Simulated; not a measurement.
Input

```yaml
crystal:
  lattice:
    - [2.4665665061, 0.0, 0.0]
    - [-1.2332832531, 2.1361092544, 0.0]
    - [0.0, 0.0, 8.5267424969]
  atoms:
    - { symbol: C, position: [1.0, 1.0, 0.25] }
    - { symbol: C, position: [0.0, 0.0, 0.75] }
    - { symbol: C, position: [0.3333333333, 0.6666666667, 0.25] }
    - { symbol: C, position: [0.6666666667, 0.3333333333, 0.75] }
hamiltonian:
  xc: pbe
  pseudopotentials:
    kind: paw
    paw:
      C: "pseudopotentials/C.paw"
basis:
  ecutwfc: 420
  fft_grid_basis: typed
kpoints:
  mp_grid: { grid: [21, 21, 6], shift: [0, 0, 0] }
magnetization:
  spin_polarized: false
scf:
  occupations: { method: fermi_dirac, width: 0.05 }
  lower_state_search: "off"
output:
  stress: true
  write_density: true
  write_potential: true
  elf: true
  volumetric_format: npy
```

Terminal output

```
Engine: dft, x86_64-unknown-linux-gnu
Pseudopotentials: kind: paw
Pseudopotential: C, paw, valence charge 4, recommended cutoff 420 eV (normal) 
Functional definition: PBE
  parameter kappa = 0.804
  parameter beta = 0.06672455060314922
  exchange = pbe_x(kappa = kappa, mu = beta*pi^2/3)
  correlation = pbe_c(beta = beta)
Crystal: 4 atoms, lattice volume = 44.926 Å³
Basis set: ecut = 420 eV, 839 PW (Γ)
Bands: 12, of which v1, the nominal top of the filled ones, is band 8 counted from 1 (7 counted from 0)
Symmetry: 24 space group operations
Space group: P63/mmc (ITA 194), of the structure as read, at distance tolerance 3.6e-5 Å
k-points: 192 of 2646
Non-local potential: C, projectors of the file, l = 0: 2, l = 1: 2, l = 2: 1
PAW form: soft (Blöchl's): semilocal exchange-correlation on the pseudo side does not see the compensation charge
PAW one-centre angular grid: C, 110 points (default); XC on 64 Gauss nodes
Initial density: superposition of atomic densities (neutral atoms: chi_scale 0, normalization atom), corrected by the library's trained network
Initial wavefunctions: pseudopotential atomic-orbital guess
Functional: x = pbe(κ = 0.804, μ = 0.2195149727645171), c = pbe(β = 0.06672455060314922)
SCF iter   1: F=—  HF=-1003.776212 eV  |F-HF|=—  |Δ(HF+E_count)|=         —  Δρ=4.03e-3  dr2=8.66e-3  ethr=1.77e-3  ⟨swp⟩=5.9  Hψ=13611  notcnv=0
SCF iter   2: F=—  HF=-1003.775639 eV  |F-HF|=—  |Δ(HF+E_count)|=   5.73e-4  Δρ=1.60e-3  dr2=1.46e-3  ethr=5.41e-5  ⟨swp⟩=2.0  Hψ=6073  notcnv=0
SCF iter   3: F=—  HF=-1003.774967 eV  |F-HF|=—  |Δ(HF+E_count)|=   6.73e-4  Δρ=1.61e-4  dr2=5.64e-6  ethr=9.14e-6  ⟨swp⟩=2.2  Hψ=3830  notcnv=0
SCF iter   4: F=—  HF=-1003.774973 eV  |F-HF|=—  |Δ(HF+E_count)|=   6.22e-6  Δρ=6.60e-5  dr2=1.64e-6  ethr=3.53e-8  ⟨swp⟩=2.0  Hψ=3865  notcnv=0
SCF iter   5: F=—  HF=-1003.774972 eV  |F-HF|=—  |Δ(HF+E_count)|=   3.31e-7  Δρ=1.83e-5  dr2=1.23e-7  ethr=1.02e-8  ⟨swp⟩=2.0  Hψ=3608  notcnv=0
SCF iter   6: F=-1003.774972 eV  HF=-1003.774972 eV  |F-HF|=1.74e-9  |Δ(HF+E_count)|=   2.38e-9  Δρ=3.33e-6  dr2=3.98e-9  ethr=6.25e-10  ⟨swp⟩=9.3  Hψ=15948  notcnv=0
SCF 1 converged in 6 iterations: F = -1003.774972 eV  dr2 = 3.98e-9
SCF converged after 6 iterations
Free energy (F): -1003.774972 eV
Harris-Foulkes:  -1003.774972 eV  (|F-HF|=1.74e-9)
Internal energy: -1003.773954 eV  (E = F + TS)
E sigma→0 (E₀):  -1003.774463 eV
Entropy (-TS):   -0.001019 eV (-0.255 meV/atom)
Fermi energy:    4.602406 eV
--- Per-component energies (eV) ---
  E_band       = -72.684647
  E_kinetic    = 363.197509
  E_local      = -904.810537  (includes V_loc(G=0)·N_el)
  E_nonlocal   = 109.134666
  E_hartree    = 312.229975
  E_xc         = -191.840371
  E_vxc        = -237.480104  (∫ρ·V_xc dr)
  E_paw        = -397.353108  (= ΣΔE_a)
  E_vpaw       = -27.186411  (= ΣTr[D̂ρ^β])
  E_aug_tail   = 0.000032  (compensation charges beyond the density's cutoff)
  E_ewald      = -294.332120
  E_smearing   = -0.001019  (= −TS)
  E_closure    = 0.000000  (closes the sum)
  Σ components = -1003.774972   (vs F -1003.774972, Δ=0.00e0)
--- Stress (GPa, compression-positive) ---
       -0.028352       0.000000       0.000000
       -0.000000      -0.028352       0.000000
        0.000000       0.000000       0.040504
  P = ⅓ Tr σ = -0.0054 GPa (-0.054 kbar)
--- Band table (eV; the first three rows and the last of 192) ---
  k-point 0: bands = ["-14.9301", "-14.8943", "-3.2475", "-2.7656", "1.5564", "1.5564", "1.5570", "1.5570", "7.6870", "10.9894", "12.9222", "12.9222"]
  k-point 1: bands = ["-14.9277", "-14.8967", "-3.2176", "-2.8007", "1.5565", "1.5565", "1.5570", "1.5570", "7.8380", "10.5937", "12.9226", "12.9226"]
  k-point 2: bands = ["-14.9212", "-14.9033", "-3.1344", "-2.8942", "1.5565", "1.5565", "1.5567", "1.5567", "8.2746", "9.7790", "12.9235", "12.9235"]
  k-point 191: bands = ["-7.9989", "-7.9989", "-7.9986", "-7.9986", "-5.9589", "-5.9589", "4.6015", "4.6015", "4.6029", "4.6029", "15.0149", "15.0149"]
```

Command:

```sh
dft run input.yaml --threads 1 --pin off --max-ram 3584MiB --backend cpu --events-out ev --progress --plain --runs-dir out
```

On 1 thread of Intel(R) Xeon(R) Platinum 8259CL CPU @ 2.50GHz (Skylake/Cascade Lake) (shared host) this took about 8.9 s of wall time and 8.9 s of CPU time.
